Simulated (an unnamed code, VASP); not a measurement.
# Si (V_Si-V_Si) in two plane-wave programs

Wanted: the spread between two codes on one cell, functional and k mesh. The cell is taken from a series of runs on this material, whose earlier steps may have relaxed, scaled, displaced or heated it; both programs get it as it stands.

Calculated with the unnamed code; plane waves, with VASP 6.6.1 beside it; HSE06.

In doubt: a hybrid run on one k-point, which bears on gaps, levels and energies.

## Step 1: Set-up

The cell holds 62 atoms: 62 Si. Cell: a = 10.866 Å, b = 10.866 Å, c = 10.866 Å, α = 90.0°, β = 90.0°, γ = 90.0°. It derives from Si (Si (Fd-3m)). Nearest the centre at fractional (0.438, 0.438, 0.562): Si41 at 2.91 Å, Si59 at 2.92 Å, Si26 at 2.92 Å, Si37 at 2.92 Å, Si12 at 2.92 Å, Si22 at 2.92 Å, Si45 at 3.96 Å, Si57 at 3.96 Å.

## Step 2: unnamed code: single point, HSE06

The unnamed code runs on its default PAW (the set named soft_2) files.

With cell and atoms fixed, the geometry can't cause a difference; cores, projectors, grids and the points listed under the comparison can.

input.yaml reads:

```yaml
crystal:
  lattice:
    - [10.8655792, 0.0, 0.0]
    - [0.0, 10.8655792, 0.0]
    - [0.0, 0.0, 10.8655792]
  atoms:
    - { symbol: Si, position: [-0.00046431506, -0.00027184096, -0.00020089271] }
    - { symbol: Si, position: [0.00059585393, 0.25053352775, 0.25142164649] }
    - { symbol: Si, position: [0.25034047438, 0.00080506177, 0.25140046611] }
    - { symbol: Si, position: [0.24908193401, 0.24927259229, 0.00093104681] }
    - { symbol: Si, position: [0.12439747983, 0.12460765123, 0.12595239004] }
    - { symbol: Si, position: [0.1279340751, 0.37566197134, 0.37858875562] }
    - { symbol: Si, position: [0.37549925494, 0.12808975477, 0.37855747907] }
    - { symbol: Si, position: [0.37478852904, 0.37497746905, 0.12453218] }
    - { symbol: Si, position: [-6.044012e-05, 0.00013091107, 0.49987434602] }
    - { symbol: Si, position: [-0.00157292231, 0.24928402353, 0.7502446391] }
    - { symbol: Si, position: [0.24908870432, -0.00140214361, 0.75026953886] }
    - { symbol: Si, position: [0.25133286873, 0.25145886536, 0.50652525857] }
    - { symbol: Si, position: [0.12504220862, 0.12521054188, 0.62625464885] }
    - { symbol: Si, position: [0.12505645493, 0.37328308856, 0.87429489313] }
    - { symbol: Si, position: [0.37308942837, 0.12525846861, 0.87428024522] }
    - { symbol: Si, position: [-5.398904e-05, 0.49965153239, -0.00062072038] }
    - { symbol: Si, position: [0.00114634694, 0.75031134585, 0.24921056616] }
    - { symbol: Si, position: [0.25378770117, 0.49924912878, 0.25273728894] }
    - { symbol: Si, position: [0.25034529129, 0.74810640351, -0.00128054057] }
    - { symbol: Si, position: [0.12662016432, 0.62437955499, 0.12541882114] }
    - { symbol: Si, position: [0.12661577315, 0.87411195992, 0.37513525688] }
    - { symbol: Si, position: [0.38173649703, 0.62342346648, 0.37612383892] }
    - { symbol: Si, position: [0.37509086401, 0.87479306746, 0.12472536776] }
    - { symbol: Si, position: [-0.00025999281, 0.49993736233, 0.49959837872] }
    - { symbol: Si, position: [0.00059987374, 0.74810743801, 0.74900116262] }
    - { symbol: Si, position: [0.2513840784, 0.49295979813, 0.74801897926] }
    - { symbol: Si, position: [0.2537744523, 0.74680998758, 0.50028032889] }
    - { symbol: Si, position: [0.12794369894, 0.62093976074, 0.62387282323] }
    - { symbol: Si, position: [0.12440411079, 0.87357127786, 0.87493073701] }
    - { symbol: Si, position: [0.37550029775, 0.62095630891, 0.87142215539] }
    - { symbol: Si, position: [0.37478679906, 0.87500014037, 0.62455691413] }
    - { symbol: Si, position: [0.49946657918, 0.00015652471, -0.00063760781] }
    - { symbol: Si, position: [0.49907547982, 0.25397294847, 0.25272373106] }
    - { symbol: Si, position: [0.7501219561, 0.00133138139, 0.24921833947] }
    - { symbol: Si, position: [0.74790782593, 0.2505315334, -0.00130957291] }
    - { symbol: Si, position: [0.62420591006, 0.12680420715, 0.12540785797] }
    - { symbol: Si, position: [0.62323246536, 0.38193969344, 0.37612003702] }
    - { symbol: Si, position: [0.87390277919, 0.12680938292, 0.3751557816] }
    - { symbol: Si, position: [0.87457902567, 0.3752750681, 0.12472769962] }
    - { symbol: Si, position: [0.49976674418, -8.496022e-05, 0.49959211682] }
    - { symbol: Si, position: [0.49258335671, 0.25166932192, 0.74787682772] }
    - { symbol: Si, position: [0.74790338801, 0.00083949103, 0.74898252368] }
    - { symbol: Si, position: [0.74659582583, 0.25397340658, 0.50029053545] }
    - { symbol: Si, position: [0.62069569219, 0.12817296094, 0.62388099972] }
    - { symbol: Si, position: [0.62071002925, 0.37564755744, 0.87137248128] }
    - { symbol: Si, position: [0.87339892405, 0.12460389312, 0.87491695838] }
    - { symbol: Si, position: [0.87480279934, 0.37497965524, 0.62455841645] }
    - { symbol: Si, position: [0.49976853472, 0.49994116605, -0.0003842885] }
    - { symbol: Si, position: [0.50144024793, 0.74969540672, 0.2498435972] }
    - { symbol: Si, position: [0.74950782152, 0.50164661673, 0.2498384393] }
    - { symbol: Si, position: [0.75011597441, 0.75032093333, -0.0018054731] }
    - { symbol: Si, position: [0.62544766465, 0.62564590759, 0.12322741365] }
    - { symbol: Si, position: [0.6254555417, 0.87630089589, 0.37389562551] }
    - { symbol: Si, position: [0.8761350612, 0.62563419924, 0.37389345785] }
    - { symbol: Si, position: [0.87499258824, 0.87518542994, 0.12434380627] }
    - { symbol: Si, position: [0.49907623772, 0.74679105813, 0.74554064402] }
    - { symbol: Si, position: [0.74658466306, 0.49924798891, 0.74555433768] }
    - { symbol: Si, position: [0.74949388411, 0.74966595569, 0.49788965236] }
    - { symbol: Si, position: [0.62317750545, 0.62335794459, 0.61754126627] }
    - { symbol: Si, position: [0.62420267134, 0.87411723648, 0.87270421494] }
    - { symbol: Si, position: [0.87389822111, 0.6243808539, 0.87271963009] }
    - { symbol: Si, position: [0.87457173413, 0.87478239813, 0.62424998405] }
  host:
    repeats: [2, 2, 2]
    atoms:
      - { symbol: Si, position: [0.0, 0.0, 0.0] }
      - { symbol: Si, position: [0.0, 0.5, 0.5] }
      # ... 6 more atoms of the perfect host
basis:
  ecutwfc: 420
  xc_grid: 2
hamiltonian:
  xc: hse06
kpoints:
  mp_grid: { grid: [1, 1, 1] }
magnetization:
  spin_polarized: true
  initial_magnetization: 2
  spin_locking: { lock_magnetization: hard }
scf:
  occupations: { method: fermi_dirac, width: 0.01 }
  max_iter: 100
  n_extra_bands: 16
  lower_state_search: "off"
output:
  forces: true
  eigenvalues: true
checkpoint:
  read: "../exc.ground.q0_M2.run"
  write: "../exc0_q0_M2.ground.l1.run"
  compress: false
  write_wavefunctions: false
  write_every: 100000
```

Run with:

```sh
> dft run input.yaml --threads 4 --pin off --max-ram 11304MiB --backend cpu --events-out ev --progress --plain --runs-dir out
```

Numbers of over 12 decimals in the logs are rounded to 6 here.

The log of the run:

```text
Warning: the band count 141 (scf.n_extra_bands) hosts the net moment |M| = 2.0000 μB (N_el = 248) but caps the reachable moment at 2·n_bands − N_el = 34.0000 μB, below the 187 bands that the automatic rule leaves for it — a moment growing past the seed, or the majority channel's smearing tail, pins there with fewer empty majority states than that count leaves; raise or omit scf.n_extra_bands unless the cap is intended
Warning: checkpoint.read: the run can stay near the saved state's solution: 62 site(s) moved relative to the saved geometry (max |Δs| = 6.120e-4 fractional); the SCF starts from the saved state under `checkpoint.density_extrapolation: transplant`, in force with no word given; its orbitals are not used off its sites. A run without `checkpoint.read` takes nothing of the state. A lower free energy from it at the same positions (and U, V and field ramp, if any), with starting moments typed, shows a solution that this start missed, and an equal or higher one rules none out (checkpoint.read, Limitations, in the input reference)
scf.n_extra_bands = 16 over 125 filled bands (N_el = 248.0): the run solves 141 bands
exact exchange: scf.exx.singularity resolves to wigner_seitz, which cuts the screened interaction at the faces of the exchange supercell's Wigner-Seitz cell, so that each pair interacts once, at the shortest of its separations (the periodic images that this leaves out come, for a point-like exchange hole, to about 0.003 eV on a filled level). The cut falls within the interaction's reach, and what an exchange supercel [...]
Engine: dft, aarch64-unknown-linux-gnu
Pseudopotentials: kind: paw
Pseudopotential: Si, paw, valence charge 4, recommended cutoff 420 eV (normal), Si.paw
Functional definition: HSE06
  parameter a = 0.25
  parameter omega = 0.11/bohr
  exchange = pbe_x - a*pbe_x_sr(omega) + a*exact_x_sr(omega)
  correlation = pbe_c
Crystal: 62 atoms, lattice volume = 1282.799 Å³
Basis set: ecut = 420 eV, 25173 PW (Γ), exchange–correlation on 150×150×150 points (8 copies of the dense FFT grid, shifted against one another)
Bands: 141, of which v1, the nominal top of the filled ones, is band 124 counted from 1 (123 counted from 0)
Symmetry: 1 space group operations
Space group: P1 (ITA 1), of the structure as read, at distance tolerance 1.1e-4 Å
Magnetic group: BNS 1.1 (UNI 1), of the structure as read, at distance tolerance 1.1e-4 Å
k-points: 1
Non-local potential: Si, projectors of the file, l = 0: 2, l = 1: 2, l = 2: 2
PAW form: soft (Blöchl's): semilocal exchange-correlation on the pseudo side does not see the compensation charge
PAW frozen core: Si, regenerated for the run's functional, and the local potential with it (the file was generated under x = pbe(κ = 0.804, μ = 0.219515), c = pbe(β = 0.066725))
PAW one-centre angular grid: Si, 110 points (default); XC on 64 Gauss nodes
Initial density: read from a saved state, or passed on in memory by an earlier SCF of this step, an earlier step, the calling program or the single point that the run made first, carried with its atoms to this geometry
Starting moments: Σ|m| = 2 μB on 62 of 62 sites; this step starts from the density that it was given
Initial wavefunctions: pseudopotential atomic-orbital guess
Functional: x = pbe(κ = 0.804, μ = 0.219515), c = pbe(β = 0.066725), warm-up for x = pbe(κ = 0.804, μ = 0.219515) + 0.25 (exact − pbe) at short range (hse, ω = 0.207870 Å⁻¹), c = pbe(β = 0.066725); HSE06 as pw.x's `hse` composes it (authors' and Libxc's form: `xc: wpbeh`)
iter 1 solved again at ethr=6.52e-5 eV; its pass at ethr=1.00e-1 eV (dr2=1.62e-1 eV) is discarded
SCF iter   1: F=—  HF=-39409.496659 eV  |F-HF|=—  |Δ(HF+E_count)|=         —  Δρ=1.77e-3 (↑1.65e-3 ↓1.77e-3)  dr2=1.18e-1  dr2_m=5.00e-4  M=2.000 μB ∫|m|=2.311 μB  β_m=0.30  ethr=6.52e-5  ⟨swp⟩=12.0  Hψ=2355  notcnv=0
preconditioner: auto → none  [insulator: Δε(μ)=0.455 eV  Ē_g=6.084 eV  σ=0.010 eV  W_gap=1.00  n_scr=178 (ndim 8)  ℏωp=16.3 eV  f_vac=0.000  D(μ)=0.00/eV (n_scr^D=0)]
[...]
Free energy (F): -39439.276239 eV
Frozen-core exchange: fock
Harris-Foulkes:  -39439.276239 eV  (|F-HF|=5.82e-11)
Internal energy: -39439.276239 eV  (E = F + TS)
E sigma→0 (E₀):  -39439.276239 eV
Fermi energy:    6.160785 (↑ 6.265337, ↓ 5.982226) eV
--- Per-component energies (eV) ---
  E_band       = 17.051782
  E_kinetic    = 2503.625253
  E_local      = -1942.771197  (includes V_loc(G=0)·N_el)
  E_nonlocal   = 1565.978156
  E_hartree    = 570.119783
  E_xc         = -2783.564584
  E_vxc        = -2359.873529  (∫ρ·V_xc dr)
  E_exx        = -344.421469  (= α·E_x^exact, valence–valence)
  E_paw        = -32101.561457  (= ΣΔE_a)
  E_vpaw       = -201.304314  (= ΣTr[D̂ρ^β])
  E_aug_tail   = 0.000374  (compensation charges beyond the density's cutoff)
  E_ewald      = -6903.015886
  E_core_change = -3.665213  (= ΣΔE_core)
  E_smearing   = -0.000000  (= −TS)
  E_closure    = -0.000000  (closes the sum)
  Σ components = -39439.276239   (vs F -39439.276239, Δ=0.00e0)
--- Forces (eV/Å), atoms counted from 1 ---
  atom   1  Si    -0.00638200    -0.00638192     0.00643496
  atom   2  Si     0.00281925    -0.01296715     0.02465629
  atom   3  Si    -0.01333485     0.00209529     0.02467042
  atom   4  Si    -0.02263984    -0.02245312    -0.00298027
  atom   5  Si     0.02482215     0.02441340     0.00623714
  atom   6  Si     0.06088280    -0.01603662    -0.05468556
  atom   7  Si    -0.01589628     0.06104864    -0.05450289
  atom   8  Si    -0.00288481    -0.00323919    -0.01705735
  atom   9  Si    -0.02609503    -0.02587853     0.01279803
  atom  10  Si     0.00313539    -0.02280435     0.02282332
  atom  11  Si    -0.02284892     0.00309973     0.02233489
  atom  12  Si    -0.00701642    -0.00635106     0.02008408
  atom  13  Si     0.04761966     0.04764360    -0.00202405
  atom  14  Si     0.04779283     0.00192377    -0.04768542
  atom  15  Si     0.00170408     0.04843761    -0.04846652
  atom  16  Si    -0.02599352    -0.01290853     0.02608335
  atom  17  Si     0.00662441    -0.02452681     0.02459224
  atom  18  Si    -0.05514655     0.01521931     0.06047099
  atom  19  Si    -0.01339962    -0.02434997    -0.00225793
  atom  20  Si     0.02474559     0.01356619     0.00232005
  atom  21  Si     0.02474321    -0.00238657    -0.01342369
  atom  22  Si     0.02024827     0.00649438    -0.00602365
  atom  23  Si     0.01208933     0.02612380    -0.02620338
  atom  24  Si    -0.01685188     0.00296201    -0.00292769
[...]
atom  55  Si     0.00662639     0.00648725    -0.00649129
  atom  56  Si     0.01464127    -0.06080786     0.05425517
  atom  57  Si    -0.06102724     0.01495054     0.05398734
  atom  58  Si    -0.04808768    -0.04777686     0.00198217
  atom  59  Si     0.00745268     0.00674177    -0.02016828
  atom  60  Si     0.01385190    -0.00266740    -0.02458490
  atom  61  Si    -0.00233743     0.01385214    -0.02453934
  atom  62  Si     0.02625689     0.02631977    -0.01228892
  max |Σ_I F_I| component: 1.62e-5 eV/Å
--- Band table (eV) ---
  k-point 0 ↑: bands = [... 120 lower, 5.1279, 5.1280, 5.4396, 5.8178, 5.8184, 6.7123, 6.7128, 6.9677, ... 13 higher]
  k-point 0 ↓: bands = [... 120 lower, 5.2166, 5.2167, 5.4679, 6.5034, 6.5035, 6.9663, 6.9665, 7.0048, ... 13 higher]
```

Run time: 2.8 min. Hardware: 4 threads of Arm Neoverse V1, shared host; peak memory 2.2 GiB.

(Continued in part 2 of 2.)

[Lines on the potential files, build, host, timing and source positions are cut from VASP's logs without a mark.]

[Logs are printed without paths, hosts, clocks, repeated set-up lines and the standing remarks that a program may print on its own settings, such as how far it seeks lower states.]

[Hosts, paths, dates, database ids (printed as entryN), source tags and the programs' standing remarks are cut or masked in the printed files.]

[VASP runs that did not converge can be left out without a line of their own.]
